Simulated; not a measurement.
Theory: DFT PBE, scalar-relativistic, plane waves, PAW. Cutoff 420 eV, Γ-centred meshes of about 0.25 Å⁻¹ or finer for metals and 0.3 Å⁻¹ for insulators (2π included), Gaussian smearing. Collinear spin where magnetic atoms keep a moment.

Relaxed structures of TiNb2Te4, with energies over the first row. Coordination counts Te atoms around Nb and Ti (those within 1.25 times the shortest such distance or 1.15 times the sum of covalent radii).

```csv
#,form,sites,V (Å³/atom),coordination,ΔE (meV/atom),moments
1,C2/m,"Ti 2a; Nb 4i; Te 4i, 4i",24.5,"Ti 6, Nb 6",0,ferromagnetic moments up to 0.7 μB
2,P-3m1,"Ti 1a; Nb 2c; Te 2d, 2d",25.7,"Ti 6, Nb 6",8,no moments
```

A further structure, relaxed alike (no moments):

```
CELL_PARAMETERS angstrom
3.63360 0.00000 0.00000
-1.81680 3.14679 0.00000
0.00000 0.00000 16.27264
ATOMIC_POSITIONS crystal
Ti 0.33333 0.66667 0.99478
Nb 0.00000 0.00000 0.23495
Nb 0.33333 0.66667 0.76884
Te 0.66667 0.33333 0.11371
Te 0.66667 0.33333 0.88479
Te 0.66667 0.33333 0.65436
Te 0.66667 0.33333 0.34879
```

Task: Place it among the others.

Result: It is the highest, 77 meV/atom above row 1, with space group P3m1 (No. 156) and 26.6 Å³/atom. Counting Te atoms around Nb and Ti, this cell and row 1 both have Ti 6, Nb 6. Around Ti lie 6 Te at 2.76–2.85 Å; around Nb on its first site lie 6 Te at 2.80–2.88 Å; Nb on its second site has 6 Te at 2.81–2.82 Å; Te on its first site has 3 Ti at 2.85 Å and 3 Nb at 2.88 Å; 3 more sites not described.

For metals, differences of a few meV/atom aren't resolved. No dispersion correction is applied, so the spacing and binding between layers, chains or molecules are poorly described (P-3m1, P3m1), and this can change margins and order among such cells. These runs have no spin–orbit coupling, which can matter for Te. The magnetic state reached may not be the lowest. Trial moments fell under 0.15 μB along the way in P-3m1 and P3m1; another start might hold them. Cells relaxed within their symmetry can be saddle points. Some structure types and database cells were kept out of the candidates from the start, so a known form may be missing.

Wall time of the runs with 7 atoms in the input, where recorded: PBE single point (2 runs), 40 to 52 s each on one thread; PBE cell relaxation (3 runs), 7.3 to 13 min each on 1 to 4 threads. They ran on Intel Xeon at 2.5 GHz (Skylake/Cascade Lake). Launch command of the longest: `dft run input.yaml --threads 1 --pin off --max-ram 2560MiB --backend cpu --events-out ev --progress --plain --runs-dir out`. The times give a sense of scale, and aren't a controlled comparison. The hosts were shared with other jobs. The program was a development build.
